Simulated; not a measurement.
**Lu-175 NMR of the central transition in LuPO₄**

Cell: a structure deposited in the COD (listed for 773 K) whose atoms were relaxed with PBE, the cell held.

Space group I4_1/amd:1 (No. 141); a = 6.8090, c = 5.9768 Å.

```
site  Wyckoff  site symmetry       x       y       z
  Lu       4a           -4m2  0.0000  0.5000  0.2500
   P       4b           -4m2  0.0000  0.0000  0.5000
   O      16h            .m.  0.0000  0.1773  0.3372
```

One atom of each set is listed; the run and its k-mesh use a cell of 12 atoms with edges of 5.67, 5.67, 5.67 Å.

All values are calculated (DFT, r2SCAN, plane waves and PAW, scalar-relativistic, 500 eV cutoff, Γ-centred 5×5×5 k-points, Fermi–Dirac smearing 0.02 eV), not measured.

Lu-175 has I = 7/2 and Q = 3490 mb (Pyykkö 2018); at 35.2 T its Larmor frequency is ν₀ = 171.1 MHz (from the bare nuclear moment; shielding lowers the observed one by a per cent or two). Only the quadrupole interaction is simulated: positions count from each site's isotropic chemical shift, and shift anisotropy, dipolar and J coupling are left out.

(1) What does the Lu-175 spectrum (static powder) show for each site?

Results:

(1) 

```csv
site,first shell,C_Q (MHz),η,P_Q (MHz),δ_QIS (ppm),breadth (kHz)
Lu,8 O at 2.26–2.35 Å,-229,0.00,229,-4558,4062
```

δ_QIS = −(ν_Q²/30ν₀²)[I(I+1) − 3/4](1 + η²/3) × 10⁶ ppm with ν_Q = 3|C_Q|/[2I(2I−1)]; it falls as 1/B₀² in ppm, and the breadth as 1/B₀ in kHz.

An axis of threefold or higher order runs through Lu, so V_zz lies along it and η is zero.

The largest force is 0.5 eV/Å, so the atoms aren't at the calculated equilibrium and relaxing them would move these values. Without spin–orbit coupling the gradients at and beside Lu can be off by some per cent, at some sites by more.

Cost: the run behind this (12 atoms in its input) took 35 s on one thread of Arm Neoverse V1, with a peak memory of 0.88 GiB. Command: `dft run input.yaml --threads 1 --pin off --max-ram 2560MiB --backend cpu --events-out ev --progress --plain --runs-dir out`. The host was shared with other jobs. The program was a development build.
